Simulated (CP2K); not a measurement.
# WSe2 at PBE/SZV: moving one setting at a time

Which settings matter? One reference run, then one change at a time; some changes are unwise on purpose.

Program: CP2K 2026.2. Level of theory: PBE/SZV, atoms fixed, no spin polarisation. These are calculated values, not measurements.

2 further runs of the same task are left out: 2 that didn't finish.

## Step 1: The structure to begin with

It takes space group R3m (No. 160, trigonal). The conventional cell has a = 3.302 Å, b = 3.302 Å, c = 19.739 Å, α = 90.00°, β = 90.00°, γ = 120.00°. Around W (site symmetry 3m) lie 6 Se at 2.53 Å. Se (site symmetry 3m) is surrounded by 3 W at 2.53 Å.

As a file:

```
W Se
1.0
     6.85029    0.00000    0.00000
     6.05440    3.20480    0.00000
     6.05440    1.50357    2.83020
W Se
1 2
Cartesian
  -0.0003 -0.0001 -0.0001
  7.9183 1.9665 1.1820
  4.7215 1.1725 0.7048
```

The structure type (3R (MoS2) bulk) is imposed and need not be the compound's stable one.

## Step 2: The reference run

A small atomic basis brings errors of its own in gap and pressure, and the grid adds noise to the pressure.

Contents of run.inp:

```
&GLOBAL
 PROJECT run
 RUN_TYPE ENERGY_FORCE
 PRINT_LEVEL LOW
&END GLOBAL
&FORCE_EVAL
 METHOD QS
 STRESS_TENSOR ANALYTICAL
 &DFT
  BASIS_SET_FILE_NAME BASIS_MOLOPT
  POTENTIAL_FILE_NAME GTH_POTENTIALS
  &QS
   EXTRAPOLATION USE_GUESS
  &END QS
  &MGRID
   CUTOFF 350
   REL_CUTOFF 50
  &END MGRID
  &XC
   &XC_FUNCTIONAL PBE
   &END XC_FUNCTIONAL
  &END XC
  &KPOINTS
   SCHEME MONKHORST-PACK 5 5 5
   SYMMETRY F
   FULL_GRID F
  &END KPOINTS
  &SCF
   ADDED_MOS 9
   EPS_SCF 1e-6
   MAX_SCF 80
   &DIAGONALIZATION
   &END DIAGONALIZATION
   &MIXING
    METHOD BROYDEN_MIXING
    ALPHA 0.3
   &END MIXING
   &SMEAR
    METHOD FERMI_DIRAC
    ELECTRONIC_TEMPERATURE [K] 232
   &END SMEAR
   &PRINT
    &ITERATION_INFO
    &END ITERATION_INFO
   &END PRINT
  &END SCF
  &PRINT
   &BAND_STRUCTURE
    FILE_NAME bands.bs
    ADDED_MOS 6
    &KPOINT_SET
     UNITS B_VECTOR
     SPECIAL_POINT 0.00000000 0.00000000 0.00000000
     NPOINTS 0
    &END KPOINT_SET
    &KPOINT_SET
     UNITS B_VECTOR
     SPECIAL_POINT -0.50000000 -0.50000000 -0.50000000
     NPOINTS 0
    &END KPOINT_SET
    &KPOINT_SET
     UNITS B_VECTOR
     SPECIAL_POINT -0.50000000 -0.18065981 -0.81934019
     NPOINTS 0
    &END KPOINT_SET
    &KPOINT_SET
     UNITS B_VECTOR
     SPECIAL_POINT -0.18065981 0.18065981 -0.50000000
     NPOINTS 0
    &END KPOINT_SET
    &KPOINT_SET
     UNITS B_VECTOR
     SPECIAL_POINT 0.00000000 0.00000000 -0.50000000
     NPOINTS 0
    &END KPOINT_SET
    &KPOINT_SET
     UNITS B_VECTOR
     SPECIAL_POINT 0.00000000 0.34032990 -0.34032990
     NPOINTS 0
    &END KPOINT_SET
    &KPOINT_SET
     UNITS B_VECTOR
     SPECIAL_POINT -0.34032990 0.00000000 -0.65967010
     NPOINTS 0
    &END KPOINT_SET
    &KPOINT_SET
     UNITS B_VECTOR
     SPECIAL_POINT -0.50000000 0.00000000 -0.50000000
     NPOINTS 0
    &END KPOINT_SET
    &KPOINT_SET
     UNITS B_VECTOR
     SPECIAL_POINT 0.00000000 0.18229200 -0.18489600
     NPOINTS 0
    &END KPOINT_SET
    &KPOINT_SET
     UNITS B_VECTOR
     SPECIAL_POINT -0.16259383 0.16259383 -0.50000000
     NPOINTS 0
    &END KPOINT_SET
   &END BAND_STRUCTURE
  &END PRINT
 &END DFT
 &SUBSYS
  &CELL
   A 6.85029154 0.00000000 0.00000000
   B 6.05439981 3.20479908 0.00000000
   C 6.05439981 1.50357218 2.83019573
  &END CELL
  &COORD
   SCALED
   W -0.00001831 -0.00001831 -0.00001831
   Se 0.41765043 0.41765043 0.41765043
   Se 0.24903455 0.24903455 0.24903455
  &END COORD
  &KIND W
   BASIS_SET SZV-MOLOPT-SR-GTH
   POTENTIAL GTH-PBE
  &END KIND
  &KIND Se
   BASIS_SET SZV-MOLOPT-SR-GTH
   POTENTIAL GTH-PBE
  &END KIND
 &END SUBSYS
 &PRINT
  &STRESS_TENSOR
  &END STRESS_TENSOR
  &FORCES
  &END FORCES
 &END PRINT
&END FORCE_EVAL
```

Launch:

```
> cp2k.psmp -i run.inp
```

The log of the run, cut to the lines that bear on the results:

```text
[...]
 CP2K| version string:                                       CP2K version 2026.2
[...]
                             - Atoms:                                          3
[...]
                             - Spherical basis functions:                     18
[...]
 Number of electrons:                                                         26
[...]
     1 NoMix/Diag. 0.30E+00    0.8     1.53053137       -87.5199435119 -8.75E+01
[...]
    12 Broy./Diag. 0.30E+00    1.2     0.00000061       -86.9997297315 -3.42E-09
  *** SCF run converged in    12 steps ***
[...]
  Overlap energy of the core charge distribution:               0.00000001272606
  Self energy of the core charge distribution:               -142.21510853262618
  Core Hamiltonian energy:                                     32.42387757162003
  Hartree energy:                                              34.88679925724495
  Exchange-correlation energy:                                -12.09529804043902
  Electronic entropic energy:                                  -0.00000000000000
  Fermi energy:                                                 0.33363455795796
  Total energy:                                               -86.99972973147413
  Total energy (extrapolated to T->0):                        -86.99972973147413
[...]
 ENERGY| Total FORCE_EVAL ( QS ) energy [hartree]            -86.999726150699487
 FORCES| Atomic forces [hartree/bohr]
 FORCES|   Atom     x               y               z               |f|
 FORCES|      1 -1.78618201E-04 -4.43904906E-05 -2.66969644E-05   1.85977701E-04
 FORCES|      2  2.88956780E-02  7.17609213E-03  4.31354079E-03   3.00842674E-02
 FORCES|      3 -2.87180678E-02 -7.13195197E-03 -4.28699430E-03   2.98993391E-02
 FORCES| Sum    -1.00799603E-06 -2.50329621E-07 -1.50472748E-07
 FORCES| Total atomic force                                       1.04945842E-06
 STRESS| Analytical stress tensor [bar]
 STRESS|                        x                   y                   z
 STRESS|      x        1.53500214353E+05   4.10539087680E+03   2.46805139544E+03
 STRESS|      y        4.10539087680E+03   1.37989112289E+05   6.12890060233E+02
 STRESS|      z        2.46805139544E+03   6.12890060233E+02   1.37336289053E+05
 STRESS| 1/3 Trace                                             1.42941871898E+05
 STRESS| Determinant                                           2.90576868012E+15
[...]
```

Wall time 18 s (2 threads of Intel Xeon Platinum 8488C (Sapphire Rapids), shared host); peak memory 0.47 GiB.

Gap 0.83 eV; pressure 14.3 GPa.

## Step 3: Change: EPS_SCF = 1e-9

run.inp, as its differences from that of step 2:

```diff
@@ -29,3 +29,3 @@
    ADDED_MOS 9
-   EPS_SCF 1e-6
+   EPS_SCF 1e-9
    MAX_SCF 80
```

Launch:

```
> cp2k.psmp -i run.inp
```

The log of the run, cut to the lines that bear on the results:

```text
[...]
 CP2K| version string:                                       CP2K version 2026.2
[...]
                             - Atoms:                                          3
[...]
                             - Spherical basis functions:                     18
[...]
 Number of electrons:                                                         26
[...]
     1 NoMix/Diag. 0.30E+00    0.8     1.53053137       -87.5199435119 -8.75E+01
[...]
    19 Broy./Diag. 0.30E+00    1.2     8.9359E-10       -86.9997261408 -1.74E-08
  *** SCF run converged in    19 steps ***
[...]
  Overlap energy of the core charge distribution:               0.00000001272606
  Self energy of the core charge distribution:               -142.21510853262618
  Core Hamiltonian energy:                                     32.42387696281026
  Hartree energy:                                              34.88680369280696
  Exchange-correlation energy:                                -12.09529827653951
  Electronic entropic energy:                                  -0.00000000000000
  Fermi energy:                                                 0.33363465103703
  Total energy:                                               -86.99972614082239
  Total energy (extrapolated to T->0):                        -86.99972614082239
[...]
 ENERGY| Total FORCE_EVAL ( QS ) energy [hartree]            -86.999726150699885
 FORCES| Atomic forces [hartree/bohr]
 FORCES|   Atom     x               y               z               |f|
 FORCES|      1 -1.78630279E-04 -4.43934900E-05 -2.66987673E-05   1.85990276E-04
 FORCES|      2  2.88955984E-02  7.17607236E-03  4.31352890E-03   3.00841845E-02
 FORCES|      3 -2.87179761E-02 -7.13192920E-03 -4.28698061E-03   2.98992437E-02
 FORCES| Sum    -1.00799575E-06 -2.50329609E-07 -1.50472674E-07
 FORCES| Total atomic force                                       1.04945813E-06
 STRESS| Analytical stress tensor [bar]
 STRESS|                        x                   y                   z
 STRESS|      x        1.53499878626E+05   4.10532447541E+03   2.46801148263E+03
 STRESS|      y        4.10532447541E+03   1.37989027440E+05   6.12880147768E+02
 STRESS|      z        2.46801148263E+03   6.12880147768E+02   1.37336214736E+05
 STRESS| 1/3 Trace                                             1.42941706934E+05
 STRESS| Determinant                                           2.90575906018E+15
[...]
```

It took 26 s on 2 threads of Intel Xeon Platinum 8488C (Sapphire Rapids), shared host; peak memory 0.46 GiB.

Against the reference run the gap moves by 0.00 eV and the energy by 0.0 meV/atom.

## Step 4: Change: ELECTRONIC_TEMPERATURE = 1000

run.inp, as its differences from that of step 3:

```diff
@@ -29,3 +29,3 @@
    ADDED_MOS 9
-   EPS_SCF 1e-9
+   EPS_SCF 1e-6
    MAX_SCF 80
@@ -39,3 +39,3 @@
     METHOD FERMI_DIRAC
-    ELECTRONIC_TEMPERATURE [K] 232
+    ELECTRONIC_TEMPERATURE [K] 1000
    &END SMEAR
```

Launch:

```
> cp2k.psmp -i run.inp
```

The log of the run, cut to the lines that bear on the results:

```text
[...]
 CP2K| version string:                                       CP2K version 2026.2
[...]
                             - Atoms:                                          3
[...]
                             - Spherical basis functions:                     18
[...]
 Number of electrons:                                                         26
[...]
     1 NoMix/Diag. 0.30E+00    1.0     1.53053100       -87.5199435119 -8.75E+01
[...]
    12 Broy./Diag. 0.30E+00    1.2     0.00000061       -86.9997302143  9.58E-09
  *** SCF run converged in    12 steps ***
[...]
  Overlap energy of the core charge distribution:               0.00000001272606
  Self energy of the core charge distribution:               -142.21510853262618
  Core Hamiltonian energy:                                     32.42388433117234
  Hartree energy:                                              34.88679617342684
  Exchange-correlation energy:                                -12.09529820806945
  Electronic entropic energy:                                  -0.00000399090255
  Fermi energy:                                                 0.33052503743366
  Total energy:                                               -86.99973021432194
  Total energy (extrapolated to T->0):                        -86.99972821887067
[...]
 ENERGY| Total FORCE_EVAL ( QS ) energy [hartree]            -86.999726609205823
 FORCES| Atomic forces [hartree/bohr]
 FORCES|   Atom     x               y               z               |f|
 FORCES|      1 -1.78640704E-04 -4.43960806E-05 -2.67003254E-05   1.86001130E-04
 FORCES|      2  2.88927114E-02  7.17535539E-03  4.31309793E-03   3.00811787E-02
 FORCES|      3 -2.87150787E-02 -7.13120964E-03 -4.28654808E-03   2.98962270E-02
 FORCES| Sum    -1.00798576E-06 -2.50326792E-07 -1.50471255E-07
 FORCES| Total atomic force                                       1.04944766E-06
 STRESS| Analytical stress tensor [bar]
 STRESS|                        x                   y                   z
 STRESS|      x        1.53481695844E+05   4.09757738728E+03   2.46335471690E+03
 STRESS|      y        4.09757738728E+03   1.38000115818E+05   6.11723692660E+02
 STRESS|      z        2.46335471690E+03   6.11723692660E+02   1.37348531934E+05
 STRESS| 1/3 Trace                                             1.42943447865E+05
 STRESS| Determinant                                           2.90592086824E+15
[...]
```

Wall time 18 s (2 threads of Intel Xeon Platinum 8488C (Sapphire Rapids), shared host); peak memory 0.47 GiB.

Against the reference run the gap moves by 0.00 eV and the energy by 0.0 meV/atom.

## Step 5: Change: CUTOFF = 1000

run.inp, as its differences from that of step 4:

```diff
@@ -15,3 +15,3 @@
   &MGRID
-   CUTOFF 350
+   CUTOFF 1000
    REL_CUTOFF 50
@@ -39,3 +39,3 @@
     METHOD FERMI_DIRAC
-    ELECTRONIC_TEMPERATURE [K] 1000
+    ELECTRONIC_TEMPERATURE [K] 232
    &END SMEAR
```

Launch:

```
> cp2k.psmp -i run.inp
```

The log of the run, cut to the lines that bear on the results:

```text
[...]
 CP2K| version string:                                       CP2K version 2026.2
[...]
                             - Atoms:                                          3
[...]
                             - Spherical basis functions:                     18
[...]
 Number of electrons:                                                         26
[...]
     1 NoMix/Diag. 0.30E+00    2.4     1.53053166       -87.5199444635 -8.75E+01
[...]
    12 Broy./Diag. 0.30E+00    3.5     0.00000061       -86.9997307084 -2.12E-09
  *** SCF run converged in    12 steps ***
[...]
  Overlap energy of the core charge distribution:               0.00000001272606
  Self energy of the core charge distribution:               -142.21510853262618
  Core Hamiltonian energy:                                     32.42387797175941
  Hartree energy:                                              34.88679897163417
  Exchange-correlation energy:                                -12.09529913188274
  Electronic entropic energy:                                  -0.00000000000000
  Fermi energy:                                                 0.33363592484800
  Total energy:                                               -86.99973070838925
  Total energy (extrapolated to T->0):                        -86.99973070838925
[...]
 ENERGY| Total FORCE_EVAL ( QS ) energy [hartree]            -86.999727124426414
 FORCES| Atomic forces [hartree/bohr]
 FORCES|   Atom     x               y               z               |f|
 FORCES|      1 -1.77433940E-04 -4.40963866E-05 -2.65201787E-05   1.84744727E-04
 FORCES|      2  2.88963616E-02  7.17626189E-03  4.31364283E-03   3.00849790E-02
 FORCES|      3 -2.87188383E-02 -7.13214332E-03 -4.28710931E-03   2.99001413E-02
 FORCES| Sum     8.93412042E-08  2.21872059E-08  1.33367470E-08
 FORCES| Total atomic force                                       9.30160830E-08
 STRESS| Analytical stress tensor [bar]
 STRESS|                        x                   y                   z
 STRESS|      x        1.53517341666E+05   4.10953987779E+03   2.47054535385E+03
 STRESS|      y        4.10953987779E+03   1.37990563287E+05   6.13509418853E+02
 STRESS|      z        2.47054535385E+03   6.13509418853E+02   1.37337081973E+05
 STRESS| 1/3 Trace                                             1.42948328975E+05
 STRESS| Determinant                                           2.90613415952E+15
[...]
```

It took 48 s on 2 threads of Intel Xeon Platinum 8488C (Sapphire Rapids), shared host; peak memory 1.5 GiB.

Against the reference run the gap moves by 0.00 eV and the energy by 0.0 meV/atom.

(Continued in part 2 of 2.)
